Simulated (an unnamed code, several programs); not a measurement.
MgZnTe2 as one 4-atom ordering (P-4m2) on the zincblende lattice, relaxed with r2SCAN in the unnamed code (plane waves, PAW): the symmetry is P-4m2 (No. 115, tetragonal); a = 4.433 Å, c = 6.342 Å in the conventional setting, 31.15 Å³ an atom. Mg is surrounded by 4 Te at 2.78 Å; Te is surrounded by 2 Zn at 2.67 Å and 2 Mg at 2.78 Å; Zn is surrounded by 4 Te at 2.67 Å. The cell was then scaled with its shape and fractional coordinates held, which makes it stiffer than a relaxed compression. Values at 0 K without nuclear motion; spin polarisation is off, and the phase may be a hypothetical one.

```
V (Å³/atom)  E (meV/atom)
     29.284         16.65
     30.219          3.91
     31.153          0.00
     33.023         13.64
```

(1) Pass a cubic E = c₀ + c₁u + c₂u² + c₃u³, with u = V − 30.920 Å³, through these points.

(2) Where is the minimum, and what bulk modulus follows?

(3) Predict the energy and the pressure at the withheld volume, 32.088 Å³.

Answers

(1) c₀ = 0.22, c₁ = -1.977, c₂ = 4.512, c₃ = -0.2557 (meV and Å³).

(2) dE/du = 0 at u = +0.223, so V₀ = 31.14 Å³. B = V₀ d²E/dV² = 31.14 × (2c₂ + 6c₃u) = 31.14 × 8.682 = 270 meV/Å³, and 1 meV/Å³ is 0.16022 GPa: 43 GPa. A third-order Birch-Murnaghan fit to all five points gives 31.15 Å³ and 43 GPa.

(3) With u = +1.168: E ≈ 3.66 meV and P = −dE/dV ≈ -1.20 GPa. The run gives 3.61 meV and, from its stress, -1.20 GPa.

Cost: 5 of the runs behind this (r2SCAN single point; inputs of 4 atoms) needed 12 to 14 s of wall time each (median 14 s), on 2 threads of Arm Neoverse V2. Launch command: `dft run input.yaml --threads 2 --pin off --max-ram 2764MiB --backend cpu --events-out ev --progress --plain --runs-dir out`. The hosts were shared, so the times are rough. The unnamed code was a development build.
